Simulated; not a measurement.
## LaAs in the WC-type structure

Method: r²SCAN, scalar-relativistic; no spin polarisation; PAW, 500 eV, 10×10×10 k-mesh, Gaussian smearing of 0.05 eV. The datasets are the program's generated set soft_2.

```yaml
crystal:
  lattice:
    - [4.23045, 0.00000, 0.00000]
    - [-2.11523, 3.66368, 0.00000]
    - [0.00000, 0.00000, 3.87661]
  atoms:
    - { symbol: La, position: [0.00000, 0.00000, 0.00000] }
    - { symbol: As, position: [0.66667, 0.33333, 0.50000] }
```

The start was a prototype's sites filled with these elements. The Crystallography Open Database lists the compound in space group Fm-3m (rock salt), so this is a trial structure.

The run above is the reference. The same cell was run again with other input settings; several of them aren't fit for production, so the rows show the settings' effect and aren't properties of the material.

| keys changed | outcome | ΔE (meV/atom) | P (GPa) | gap on the mesh (eV) | cell moment (μB) | largest force component (eV/Å) | SCF iterations | rough core-seconds | new warnings |
| --- | --- | --- | --- | --- | --- | --- | --- | --- | --- |
| none (reference) | converged | 0.0 | 0.1 | 0.07 | – | 0.000 | – | – | – |
| hamiltonian.hubbard: {"sites": [{"species": "La", "l": "f", "u_eff": 2.0}], "double_counting": "fll"}; scf.lower_state_search: "standard"; scf.algorithm: "density_mixing" | converged | – | 0.4 | 0.11 | – | 0.000 | 8 | 23 | – |
| hamiltonian.dispersion: "d3bjatm" | converged | – | -0.7 | 0.07 | – | 0.000 | 8 | 18 | – |
| crystal.symmetry: {"detect": false} | converged | 0.0 | 0.1 | 0.07 | – | 0.000 | 8 | 100 | – |
| scf.mixing.preconditioner: "local_kerker" | converged | 0.0 | 0.1 | 0.07 | – | 0.000 | 7 | 17 | – |

These changes also left energy (to 0.1 meV/atom), pressure, gap, moment and forces as in the reference: scf.occupations.method: "gaussian" → "fermi_dirac"; scf.occupations.width: 0.05 → 0.1; scf.initial_density.chi_scale: 0.0 | scf.occupations.method: "gaussian" → "cold"; scf.occupations.width: 0.05 → 0.01 | basis.xc_grid: 4.

ΔE is the energy with the smearing extrapolated to zero. It is left out where the change alters the Hamiltonian or the spin treatment. The varied runs start from atomic densities (corrected by the program's trained start where that serves), with the default search for lower states unless a row changes it.

(1) What happens with these changes: hamiltonian.pseudopotentials: {"kind": "paw", "source": "jth"}?

Answer:

(1) outcome converged, P (GPa) 0.2, gap on the mesh (eV) 0.09, largest force component (eV/Å) 0.000, SCF iterations 8, rough core-seconds 18, new warnings cutoff below recommended; radial quadrature taken.

Changing scf.mixing.preconditioner only steers the path to self-consistency, so the energy stays within 0.5 meV/atom.

Other pseudopotential files need their own cutoff; where it is too low, pressure and moments show the cutoff and not the files.

The pair part of a dispersion correction pulls inward (a three-body part mostly pushes out), and in metals and ionic crystals with large ions it often overbinds.

Of the reference: Spin–orbit coupling, which matters for such heavy elements, is left out.

Hardware for the timed runs behind this: 2 threads of Arm Neoverse V2. The hosts were shared, and the program was a development build.
